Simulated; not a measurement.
## AuBr, before and after

A trial structure of AuBr was built thus: sheets of the CuBr type stacked in turn (P4/nmm, No. 129) (elements of the layers in order: AuBr (CuBr type), AuBr (CuBr type)). A sheet's type names the database crystal that the layer was cut from.

start.cif

```cif
data_structure
_symmetry_space_group_name_H-M 'P4/nmm:1'
_symmetry_Int_Tables_number 129
_cell_length_a 4.0037
_cell_length_b 4.0037
_cell_length_c 6.1307
_cell_angle_alpha 90.000
_cell_angle_beta 90.000
_cell_angle_gamma 90.000
_cell_volume 98.27
loop_
_atom_site_label
_atom_site_type_symbol
_atom_site_symmetry_multiplicity
_atom_site_Wyckoff_symbol
_atom_site_fract_x
_atom_site_fract_y
_atom_site_fract_z
_atom_site_occupancy
Au1 Au 2 a 0.00000 0.00000 0.00000 1
Br1 Br 2 c 0.00000 0.50000 0.24310 1
```

Computed with DFT PBE+D3(BJ), scalar-relativistic, plane waves, PAW. Cutoff 420 eV, Gaussian smearing, Γ-centred meshes. Cell and atoms relax first on a coarse mesh and then on a finer one. In between, the cell is made exact in the group found at 0.06 Å. In metals the finer mesh still leaves noise of several meV/atom or more. The steps can't lower the symmetry of their start. No spin polarisation in the relaxation; trial moments died out in a coarse test.

end.cif

```cif
data_structure
_symmetry_space_group_name_H-M 'P4/nmm:1'
_symmetry_Int_Tables_number 129
_cell_length_a 3.9856
_cell_length_b 3.9856
_cell_length_c 6.2742
_cell_angle_alpha 90.000
_cell_angle_beta 90.000
_cell_angle_gamma 90.000
_cell_volume 99.66
loop_
_atom_site_label
_atom_site_type_symbol
_atom_site_symmetry_multiplicity
_atom_site_Wyckoff_symbol
_atom_site_fract_x
_atom_site_fract_y
_atom_site_fract_z
_atom_site_occupancy
Au1 Au 2 a 0.00000 0.00000 0.00000 1
Br1 Br 2 c 0.00000 0.50000 0.32177 1
```

The symmetry stays P4/nmm (No. 129). The end has the anti-litharge type. The volume per atom grows by 1.4 %, from 24.6 to 24.9 Å³. The shortest distance goes from 2.50 Å (Au–Br) to 2.82 Å (Au–Au). The energy falls by about 0.59 eV/atom (the start's value is from the coarse mesh).

| Property | Result |
| --- | --- |
| Volume per atom | 24.9 Å³ |
| Density | 9.2 g/cm³ |
| Formation energy | +0.20 eV/atom |
| Gap on the 12×12×8 mesh of the 4-atom cell | 0 eV (the bands meet within 0.015 eV) |

The zero of energy is the elements' standard structures at the same level; no fitted shifts are applied. The references include crystalline Br. The separate elements lie lower, so it is unstable against them.

The last run used Gaussian smearing of 0.10 eV. Spin–orbit coupling, which can matter for Au, is left out. The zero gap may come from the functional, which often closes small gaps, or the cell may be a true semimetal. A structure relaxed within its symmetry needn't be a true minimum. In all, the 3 runs took 120 s on 1 thread of Intel(R) Xeon(R) Platinum 8259CL CPU @ 2.50GHz (Skylake/Cascade Lake), on a shared host.
